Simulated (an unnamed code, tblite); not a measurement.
HfSeO: GFN2-xTB, run from Python

These are simulated results from tblite 0.8.0, not measurements. The cell was built from a prototype and was relaxed with r2SCAN in plane waves (unnamed code). It may be hypothetical. It is a single sheet, repeated along a and b, with vacuum along c. All runs are without spin polarisation.

The sheet's in-plane cell has a = 3.454 Å, b = 3.454 Å (γ = 120.0°), and its outermost atoms lie 2.52 Å apart along the normal. Hf is surrounded by 3 O at 2.15 Å and 3 Se at 2.64 Å; O is surrounded by 3 Hf at 2.15 Å; Se is surrounded by 3 Hf at 2.64 Å.

tblite solves periodic systems at the zone centre alone, so the script builds a cluster of 3×3×1 conventional cells (27 atoms), which folds in a coarse mesh of k points.

run.py reads:

```python
import json
from ase import Atoms
from ase.build import make_supercell
from ase.units import Bohr, GPa, Hartree
from tblite.interface import Calculator

atoms = Atoms(['Hf', 'O', 'Se'],
              cell=[[3.453893, 0.0, -0.0], [-1.726947, 2.991159, 0.0], [-0.0, 0.0, 30.041689]],
              scaled_positions=[[0.0, 0.0, 0.309874], [0.333333, 0.666667, 0.336444], [0.666667, 0.333333, 0.252433]],
              pbc=True)
cluster = make_supercell(atoms, [[3, 0, 0], [0, 3, 0], [0, 0, 1]])
calc = Calculator('GFN2-xTB', cluster.numbers, cluster.positions / Bohr, lattice=cluster.cell[:] / Bohr, periodic=cluster.pbc)
calc.set('temperature', 0.02 / Hartree)
calc.set('max-iter', 150)
res = calc.singlepoint()
levels = res.get('orbital-energies') * Hartree
nv = round(res.get('orbital-occupations').sum() / 2)
cells = len(cluster) // len(atoms)
out = {'energy_per_cell': res.get('energy') * Hartree / cells, 'homo': levels[nv - 1], 'lumo': levels[nv],
       'stress': (-res.get('virial') * Hartree / cluster.get_volume() / GPa).tolist(), 'charges': res.get('charges')[:len(atoms)].tolist(), 'electrons': 2 * nv / cells}
json.dump(out, open('results.json', 'w'))
for key, value in out.items():
    print(key, value)
```

Command: `python run.py`.

The log:

```
------------------------------------------------------------
  cycle        total energy    energy error   density error
------------------------------------------------------------
      1     -73.90783262581  -7.4006064E+01   6.8444998E-01
      2     -29.70649159844   4.4201341E+01   1.5022276E+00
      3     -73.31789993453  -4.3611408E+01   9.5331633E-01
      4     -78.36706532538  -5.0491654E+00   9.6922447E-01
      5     -66.58951417222   1.1777551E+01   5.7736331E-01
      6     -78.31732639621  -1.1727812E+01   3.2608035E-01
      7     -78.32275716029  -5.4307641E-03   3.2579518E-01
      8     -78.45764661205  -1.3488945E-01   3.0105470E-01
      9     -78.90687571433  -4.4922910E-01   2.3057221E-01
     10     -79.61111423964  -7.0423853E-01   1.1830329E-01
     11     -79.50987641015   1.0123783E-01   1.0950092E-01
     12     -79.51696023819  -7.0838280E-03   1.0886234E-01
     13     -79.99428911691  -4.7732888E-01   2.8340409E-02
     14     -80.02135546546  -2.7066349E-02   2.1561694E-02
     15     -80.02040710895   9.4835651E-04   2.2638689E-02
     16     -80.01905230945   1.3547995E-03   2.1674781E-02
     17     -80.02151835716  -2.4660477E-03   1.8869763E-02
     18     -80.02219692159  -6.7856443E-04   1.2951678E-02
     19     -80.02237349750  -1.7657592E-04   1.2158396E-02
     20     -80.02281074537  -4.3724787E-04   1.0669304E-02
     21     -80.02320152658  -3.9078121E-04   7.9403033E-03
     22     -80.02341033093  -2.0880435E-04   6.0547968E-03
     23     -80.02346412983  -5.3798900E-05   5.5398459E-03
     24     -80.02344920306   1.4926776E-05   5.5277943E-03
     25     -80.02369444728  -2.4524422E-04   3.4193081E-03
     26     -80.02381263744  -1.1819016E-04   1.1659822E-03
     27     -80.02381034043   2.2970053E-06   8.2017621E-04
     28     -80.02380864046   1.6999735E-06   6.8112088E-04
     29     -80.02381195952  -3.3190599E-06   4.8652854E-04
     30     -80.02381289080  -9.3128403E-07   4.2785249E-04
     31     -80.02381292290  -3.2100090E-08   4.2511506E-04
     32     -80.02381305170  -1.2880078E-07   4.1445287E-04
     33     -80.02381514577  -2.0940665E-06   1.6061456E-04
     34     -80.02381491716   2.2860650E-07   1.5703304E-04
     35     -80.02381515137  -2.3421137E-07   7.5017446E-05
     36     -80.02381520625  -5.4879891E-08   7.1452425E-05
     37     -80.02381525077  -4.4515005E-08   5.7001590E-05
     38     -80.02381526624  -1.5470349E-08   1.1975057E-05
------------------------------------------------------------

energy_per_cell -241.95099203914495
homo -11.811689895235208
lumo -11.572936478752354
stress [[1.4680515122830984, -1.202763980937031e-05, 4.96289805922202e-06], [-1.2027639809432702e-05, 1.4680381401428262, -1.975144913987973e-06], [4.962898059275309e-06, -1.9751449139991754e-06, -0.21414264303495856]]
charges [0.980830276354183, -0.7575962168003632, -0.22323537406177235]
electrons 16.0
```

The cycle table is in hartree for the whole cluster, and the lines after it are in eV (the energy for one cell). The printed stress is in GPa and positive in compression, and the pressure is its mean diagonal, here averaged over the vacuum too.

GFN2-xTB gives a gap of 0.24 eV. On the same cell, plane-wave PBE (unnamed code, 12×12×1 k points and the special points) gives a gap of 1.20 eV and r2SCAN a gap of 1.52 eV; on shared hosts these took about 17 and 32 core-seconds on the 3-atom cell. Spin-orbit coupling, left out in all these runs, can cut or reorder the gap by tenths of an eV, up to about 1 eV with Pb or Bi. xTB was fitted to molecules, so gaps, charges and pressures of solids can be far off, and the gap also depends on the size of the cluster.

xTB was fitted mostly to molecules, and a small cluster samples few k points, so gaps, pressures and kinks along a curve can be far from a solid's.

No spin-orbit coupling is included; it can move band edges with weight on the heavy atoms by tenths of an eV.
